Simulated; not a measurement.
These are results of DFT PBE, scalar-relativistic, plane waves, PAW, not measurements. Each cell gets a short relaxation within its symmetry: 420 eV, a coarse mesh through Γ, smearing of 0.2 eV, at most 16 steps to 0.08 eV/Å and 0.8 GPa. No spin polarisation. Energies are free energies per atom, good to about 0.1 eV/atom between metallic cells, end volumes are rough, and groups of ends are read at 0.1 Å.

Two trial cells of Tl₃B₂As₃, not yet relaxed:

Cell 1.

```cif
data_structure
_symmetry_space_group_name_H-M 'P6mm'
_symmetry_Int_Tables_number 183
_cell_length_a 6.0752
_cell_length_b 6.0752
_cell_length_c 5.6941
_cell_angle_alpha 90.000
_cell_angle_beta 90.000
_cell_angle_gamma 120.000
_cell_volume 182.01
loop_
_atom_site_label
_atom_site_type_symbol
_atom_site_symmetry_multiplicity
_atom_site_Wyckoff_symbol
_atom_site_fract_x
_atom_site_fract_y
_atom_site_fract_z
_atom_site_occupancy
Tl1 Tl 2 b 0.33333 0.66667 0.58847 1
Tl2 Tl 1 a 0.00000 0.00000 0.24563 1
B1 B 2 b 0.33333 0.66667 0.22641 1
As1 As 3 c 0.50000 0.00000 0.29943 1
```

Cell 2.

```cif
data_structure
_symmetry_space_group_name_H-M 'P4mm'
_symmetry_Int_Tables_number 99
_cell_length_a 5.1518
_cell_length_b 5.1518
_cell_length_c 7.6573
_cell_angle_alpha 90.000
_cell_angle_beta 90.000
_cell_angle_gamma 90.000
_cell_volume 203.24
loop_
_atom_site_label
_atom_site_type_symbol
_atom_site_symmetry_multiplicity
_atom_site_Wyckoff_symbol
_atom_site_fract_x
_atom_site_fract_y
_atom_site_fract_z
_atom_site_occupancy
Tl1 Tl 2 c 0.50000 0.00000 0.96661 1
Tl2 Tl 1 a 0.00000 0.00000 0.43794 1
B1 B 2 c 0.50000 0.00000 0.47051 1
As1 As 1 b 0.50000 0.50000 0.63986 1
As2 As 1 a 0.00000 0.00000 0.96993 1
As3 As 1 b 0.50000 0.50000 0.17007 1
```

Q: Does the order of the two change on relaxation?

A: As given, cell 2 is lower by 0.75 eV/atom. Relaxed, cell 1 is lower by 0.42 eV/atom, so the order turns round. Cell 1 goes from P6mm at 22.8 Å³/atom to P6mm at 27.9 Å³/atom and gains 1.58 eV/atom. Cell 2 goes from P4mm at 25.4 Å³/atom to P4mm at 23.2 Å³/atom and gains 0.42 eV/atom. The closest pair in cell 1 goes from B–As at 1.80 Å to B–As at 2.06 Å. The closest pair in cell 2 goes from Tl–As at 2.58 Å to As–As at 2.30 Å. At the end: the shortest distance is 2.06 Å (B–As) in cell 1 and 2.30 Å (As–As) in cell 2. Cell 2 holds As–As pairs (shortest 2.30 Å); in cell 1 the shortest As–As distance is 3.28 Å.

Spin–orbit coupling, which can matter for Tl, is left out.

Time and hardware: of two of the runs behind this (PBE cell relaxation; inputs of 8 atoms), the shorter took 54 s of wall time and the longer 98 s, on one thread of Intel Xeon Platinum 8259CL (Skylake/Cascade Lake). Launch command: `dft run input.yaml --threads 1 --pin off --max-ram 2560MiB --backend cpu --events-out ev --progress --plain --runs-dir out`. The hosts were shared, and the program was a development build.
